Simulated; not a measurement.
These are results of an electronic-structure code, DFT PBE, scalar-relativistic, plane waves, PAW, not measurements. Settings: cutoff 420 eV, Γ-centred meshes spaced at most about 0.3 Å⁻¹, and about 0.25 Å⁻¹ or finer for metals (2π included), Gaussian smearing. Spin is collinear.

All energies are static (0 K, no zero-point motion).

Two forms of CsGd2 were relaxed alike.

A. (opposed moments near 7.4 μB on the magnetic atoms, averaged by element; signs in the order of the file 0 0 + − − −)

```xyz
6
Lattice="3.6982 2.1351 6.1536 -3.6982 2.1351 6.1536 0.0000 -4.2703 6.1536" Properties=species:S:1:pos:R:3 pbc="T T T"
Cs    0.0000    0.0000   11.5353
Cs    0.0000    0.0000    6.9254
Gd    0.0000    0.0000    0.0000
Gd    1.8491    1.0676    3.0768
Gd   -1.8491    1.0676    3.0768
Gd    0.0000   -2.1351    3.0768
```

B. (parallel moments up to 7.5 μB)

```xyz
3
Lattice="6.5113 0.0000 0.0000 -3.2556 5.6389 0.0000 0.0000 0.0000 3.6146" Properties=species:S:1:pos:R:3 pbc="T T T"
Cs    0.0000    0.0000    0.0000
Gd    0.0000    3.7593    1.8073
Gd    3.2556    1.8796    1.8073
```

Question: Which would you expect to be lower, and how large is the difference?

Answer: A is lower, by 63 meV/atom. A has space group R-3m (No. 166), 48.6 Å³/atom and no gap on its mesh; B has space group P6/mmm (No. 191), 44.2 Å³/atom and no gap. Counting all near atoms (those within 1.25 times the shortest distance at each site; a plus sign parts nearer from farther groups), A has Cs 16, Gd 6+6 and B has Cs 2+12, Gd 5+6. Their magnetic states differ too, which can make part of the margin. The lower one is the more open, so pressure narrows the difference. Even the lower one lies +0.63 eV/atom against the reference forms of the elements (uncorrected), so neither is stable at this level. In A, Cs has 12 Gd at 4.34–4.40 Å and 4 Cs at 4.54–4.61 Å; Gd on a site of symmetry -3m has 6 Gd at 3.75 Å and 6 Cs at 4.34 Å; Gd on a site of symmetry 2/m has 6 Gd at 3.70–3.75 Å and 6 Cs at 4.36–4.40 Å. In B, Cs is surrounded by 2 Cs at 3.61 Å and 12 Gd at 4.17 Å; around Gd lie 5 Gd at 3.61–3.76 Å and 6 Cs at 4.17 Å. Both come from invented guesses.

The 4f shell of Gd is treated without a Hubbard U, which places its levels poorly. The magnetic state reached may not be the lowest. Cells relaxed within their symmetry can be saddle points. Some candidate types were left out of the draw beforehand, so a known form may be missing.
